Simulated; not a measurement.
input.yaml

```yaml
crystal:
  lattice:
    - [0.0, 2.7209661006, 2.7209661006]
    - [2.7209661006, 0.0, 2.7209661006]
    - [2.7209661006, 2.7209661006, 0.0]
  atoms:
    - { symbol: Yb, position: [0.0, 0.0, 0.0] }
hamiltonian:
  xc: blyp
  pseudopotentials:
    kind: paw
    paw:
      Yb: "pseudopotentials/Yb.paw"
basis:
  ecutwfc: 420
  fft_grid_basis: typed
kpoints:
  mp_grid: { grid: [17, 17, 17], shift: [0, 0, 0] }
magnetization:
  spin_polarized: false
scf:
  occupations: { method: fermi_dirac, width: 0.1 }
output:
  stress: true
```

and its output:

```
Engine: dft, x86_64-unknown-linux-gnu
Pseudopotentials: kind: paw
Pseudopotential: Yb, paw, valence charge 24, recommended cutoff 420 eV (normal) 
Functional definition: BLYP
  parameter beta = 0.0042
  parameter a = 0.04918
  parameter b = 0.132
  parameter c = 0.2533
  parameter d = 0.349
  exchange = b88_x(beta = beta)
  correlation = lyp_c(a = a, b = b, c = c, d = d)
Crystal: 1 atoms, lattice volume = 40.290 Å³
Basis set: ecut = 420 eV, 749 PW (Γ), exchange–correlation on 54×54×54 points (8 copies of the dense FFT grid, shifted against one another)
Bands: 16, of which v1, the nominal top of the filled ones, is band 12 counted from 1 (11 counted from 0)
Symmetry: 48 space group operations
Space group: Fm-3m (ITA 225), of the structure as read, at distance tolerance 3.4e-5 Å
k-points: 165 of 4913
Non-local potential: Yb, projectors of the file, l = 0: 3, l = 1: 2, l = 2: 2, l = 3: 3
PAW form: soft (Blöchl's): semilocal exchange-correlation on the pseudo side does not see the compensation charge
PAW frozen core: Yb, regenerated for the run's functional, and the local potential with it (the file was generated under x = pbe(κ = 0.804, μ = 0.2195149727645171), c = pbe(β = 0.06672455060314922))
PAW one-centre angular grid: Yb, 590 points (default); XC on 64 Gauss nodes
Initial density: superposition of atomic densities (neutral atoms: chi_scale 0, normalization atom), corrected by the library's trained network
Initial wavefunctions: pseudopotential atomic-orbital guess
Functional: x = b88, c = lyp
SCF iter   1: F=—  HF=-13818.349938 eV  |F-HF|=—  |Δ(HF+E_count)|=         —  Δρ=3.75e-3  dr2=6.03e-3  ethr=1.77e-3  ⟨swp⟩=5.5  Hψ=13137  notcnv=0
SCF iter   2: F=—  HF=-13818.344598 eV  |F-HF|=—  |Δ(HF+E_count)|=   5.34e-3  Δρ=2.69e-3  dr2=4.17e-3  ethr=2.51e-5  ⟨swp⟩=2.0  Hψ=5925  notcnv=0
SCF iter   3: F=—  HF=-13818.343688 eV  |F-HF|=—  |Δ(HF+E_count)|=   9.10e-4  Δρ=2.14e-3  dr2=3.10e-3  ethr=1.74e-5  ⟨swp⟩=1.2  Hψ=2901  notcnv=0
SCF iter   4: F=—  HF=-13818.343763 eV  |F-HF|=—  |Δ(HF+E_count)|=   7.43e-5  Δρ=1.07e-3  dr2=7.76e-4  ethr=1.29e-5  ⟨swp⟩=2.6  Hψ=4350  notcnv=0
SCF iter   5: F=—  HF=-13818.343877 eV  |F-HF|=—  |Δ(HF+E_count)|=   1.15e-4  Δρ=1.68e-4  dr2=1.18e-5  ethr=3.23e-6  ⟨swp⟩=2.2  Hψ=3184  notcnv=0
SCF iter   6: F=—  HF=-13818.343871 eV  |F-HF|=—  |Δ(HF+E_count)|=   6.46e-6  Δρ=6.13e-5  dr2=2.02e-6  ethr=4.90e-8  ⟨swp⟩=2.1  Hψ=4885  notcnv=0
SCF iter   7: F=—  HF=-13818.343871 eV  |F-HF|=—  |Δ(HF+E_count)|=   2.44e-7  Δρ=2.31e-5  dr2=3.29e-7  ethr=8.43e-9  ⟨swp⟩=2.8  Hψ=5522  notcnv=0
SCF iter   8: F=—  HF=-13818.343871 eV  |F-HF|=—  |Δ(HF+E_count)|=   1.80e-7  Δρ=8.33e-6  dr2=3.87e-8  ethr=4.17e-10  ⟨swp⟩=5.4  Hψ=11368  notcnv=0
SCF iter   9: F=—  HF=-13818.343871 eV  |F-HF|=—  |Δ(HF+E_count)|=   4.75e-8  Δρ=3.26e-6  dr2=3.01e-9  ethr=1.61e-10  ⟨swp⟩=5.1  Hψ=10973  notcnv=0
SCF iter  10: F=-13818.343871 eV  HF=-13818.343871 eV  |F-HF|=2.31e-10  |Δ(HF+E_count)|=   1.23e-8  Δρ=5.03e-7  dr2=7.66e-11  ethr=1.25e-11  ⟨swp⟩=4.9  Hψ=10192  notcnv=0
SCF 1 converged in 10 iterations: F = -13818.343871 eV  dr2 = 7.66e-11
SCF converged after 10 iterations
Free energy (F): -13818.343871 eV
Harris-Foulkes:  -13818.343871 eV  (|F-HF|=2.31e-10)
Internal energy: -13818.263074 eV  (E = F + TS)
E sigma→0 (E₀):  -13818.303472 eV
Entropy (-TS):   -0.080798 eV (-80.798 meV/atom)
Fermi energy:    9.817641 eV
--- Per-component energies (eV) ---
  E_band       = -24.988266
  E_kinetic    = 351.485751
  E_local      = -6521.197194  (includes V_loc(G=0)·N_el)
  E_nonlocal   = 549.029467
  E_hartree    = 2837.440421
  E_xc         = -159.349371
  E_vxc        = -198.081262  (∫ρ·V_xc dr)
  E_paw        = -7381.732352  (= ΣΔE_a)
  E_vpaw       = 118.893886  (= ΣTr[D̂ρ^β])
  E_aug_tail   = 0.000003  (compensation charges beyond the density's cutoff)
  E_ewald      = -3493.956037
  E_core_change = 0.016237  (= ΣΔE_core)
  E_smearing   = -0.080798  (= −TS)
  E_closure    = -0.000000  (closes the sum)
  Σ components = -13818.343871   (vs F -13818.343871, Δ=0.00e0)
--- Stress (GPa, compression-positive) ---
       -1.068929      -0.000000       0.000000
        0.000000      -1.068929       0.000000
       -0.000000      -0.000000      -1.068929
  P = ⅓ Tr σ = -1.0689 GPa (-10.689 kbar)
```

Run time: the BLYP equation of state behind this took 7.9 s on one thread (processor not recorded). The program was a development build.
